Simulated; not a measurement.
**Structure optimisation: magnesium, dhcp**

The calculation used DFT, revPBE, plane waves (420 eV) with PAW, scalar-relativistic. (PAW data from PBE, frozen cores regenerated.)

k-point mesh 11×11×3, Fermi-Dirac smearing 0.1 eV, no spin polarisation. Cell and atoms relax.

Starting structure:

```yaml
crystal:
  lattice:
    - [3.2030520135, 0.0, 0.0]
    - [-1.6015260067, 2.7739244133, 0.0]
    - [0.0, 0.0, 10.461167876]
  atoms:
    - { symbol: Mg, position: [0.0, 0.0, 0.0] }
    - { symbol: Mg, position: [0.0, 0.0, 0.5] }
    - { symbol: Mg, position: [0.3333333333, 0.6666666667, 0.25] }
    - { symbol: Mg, position: [0.6666666667, 0.3333333333, 0.75] }
hamiltonian:
  xc: revpbe
  pseudopotentials:
    kind: paw
    paw:
      Mg: "pseudopotentials/Mg.paw"
basis:
  ecutwfc: 420
  fft_grid_basis: typed
kpoints:
  mp_grid: { grid: [11, 11, 3], shift: [0, 0, 0] }
magnetization:
  spin_polarized: false
scf:
  occupations: { method: fermi_dirac, width: 0.1 }
relax:
  max_steps: 60
  f_tol: 0.01
  cell: {}
```

Question: The pressure at the start is 0.6 GPa. By how much does the volume change?

Answer: From 23.24 to 23.63 Å³ per atom, 1.7 %. The final cell has a = 3.225 Å, c = 10.492 Å (c/a = 3.253).

Question: How much energy does the relaxation gain?

Answer: 0.8 meV per atom.

Path of the relaxation (the plane waves are chosen anew near the end, which can shift the energy a little):

```json
{"step": "0", "E − E(final) (meV/atom)": "0.77", "V (Å³/atom)": "23.237", "P (GPa)": "0.59", "max force (eV/Å)": "0.000"}
{"step": "1", "E − E(final) (meV/atom)": "0.02", "V (Å³/atom)": "23.575", "P (GPa)": "0.08", "max force (eV/Å)": "0.000"}
{"step": "2", "E − E(final) (meV/atom)": "0.01", "V (Å³/atom)": "23.628", "P (GPa)": "0.00", "max force (eV/Å)": "0.000"}
{"step": "3", "E − E(final) (meV/atom)": "0.00", "V (Å³/atom)": "23.628", "P (GPa)": "0.00", "max force (eV/Å)": "0.000"}
```

The revPBE relaxation behind this (4 atoms in its input) took 5.4 s on 2 threads of Arm Neoverse V1. Command: `dft run input.yaml --threads 2 --pin off --max-ram 5120MiB --backend cpu --events-out ev --progress --plain --runs-dir out`. The host was shared with other jobs. The program was a development build.
